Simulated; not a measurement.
MgSe built on the wurtzite prototype, relaxed with r2SCAN in a PAW code. It is hexagonal, P6_3mc (No. 186); conventional cell a = 4.223 Å, c = 6.812 Å, 26.30 Å³ an atom. Mg is surrounded by 4 Se at 2.57–2.58 Å; Se is surrounded by 4 Mg at 2.57–2.58 Å.

The axes x, y and z are those of this cell:
```
CELL_PARAMETERS angstrom
4.22281 0.00000 0.00000
-2.11140 3.65706 0.00000
0.00000 0.00000 6.81216
ATOMIC_POSITIONS crystal
Mg 0.33333 0.66667 0.99809
Mg 0.66667 0.33333 0.49809
Se 0.33333 0.66667 0.37691
Se 0.66667 0.33333 0.87691
```

Unstrained: PBE gives a direct gap of 2.660 eV at Γ. With r2SCAN the gap is 3.352 eV and direct, at Γ. HSE06 gives a direct gap of 3.635 eV at Γ. Meshes: PBE 12×12×4, r2SCAN 12×12×4, HSE06 6×6×4. Strains are changes of length per length, and xy shears are angles. After each strain the atoms were relaxed again with r2SCAN within the symmetry that the strain leaves, so tilts or polar shifts that break it weren't tested; points keep the names that they have in the unstrained zone. (Calculated; spin-unpolarised; the phase may be known or hypothetical.)

(1) Estimate what epitaxial +2.0 % in the xy plane, free normal strain -1.86 % does to the gap.

(2) Apply isotropic +4.0 % on every length. How far does the gap move, against the unstrained cell?

(3) Estimate what xy shear, engineering strain (angle) +2.0 % does to the gap.

(4) For epitaxial -2.5 % in the xy plane, how far does the free direction move, and what happens to the gap?

(5) Order the strained cells by their HSE06 gap, smallest first.
A. epitaxial -2.5 % in the xy plane
B. isotropic +4.0 % on every length
C. epitaxial +2.0 % in the xy plane

## Answers

(1) PBE: the gap goes from 2.660 to 2.429 eV (-0.231 eV). r2SCAN: the gap goes from 3.352 to 3.109 eV (-0.243 eV). HSE06: the gap goes from 3.635 to 3.389 eV (-0.246 eV). The r2SCAN energy rises by 5.4 meV an atom.

(2) PBE: the gap goes from 2.660 to 2.176 eV (-0.484 eV). r2SCAN: the gap goes from 3.352 to 2.829 eV (-0.523 eV). HSE06: the gap goes from 3.635 to 3.103 eV (-0.532 eV). The r2SCAN energy rises by 52.1 meV an atom.

(3) PBE: the gap goes from 2.660 to 2.659 eV (-0.001 eV). r2SCAN: the gap goes from 3.352 to 3.350 eV (-0.002 eV). The r2SCAN energy rises by 0.6 meV an atom.

(4) The normal strain at zero normal stress is +2.19 %, 0.87 of the in-plane strain with the sign turned. PBE: the gap goes from 2.660 to 2.712 eV (+0.052 eV). r2SCAN: the gap goes from 3.352 to 3.406 eV (+0.054 eV). HSE06: the gap goes from 3.635 to 3.693 eV (+0.058 eV).

(5) B (3.10 eV), C (3.39 eV), A (3.69 eV).

The runs are scalar-relativistic, without spin-orbit coupling.

The meshes of the hybrids are coarse, so their gaps aren't converged to the digits shown.

Wall-clock times with 4 atoms in the input: PBE single point (5 runs), 15 to 52 s each; r2SCAN single point (5 runs), 33 s to 1.9 min each; HSE06 single point (4 runs), 5.8 to 11 min each. They ran on 2 threads (processor not recorded). This isn't a like-for-like benchmark. The program was a development build.
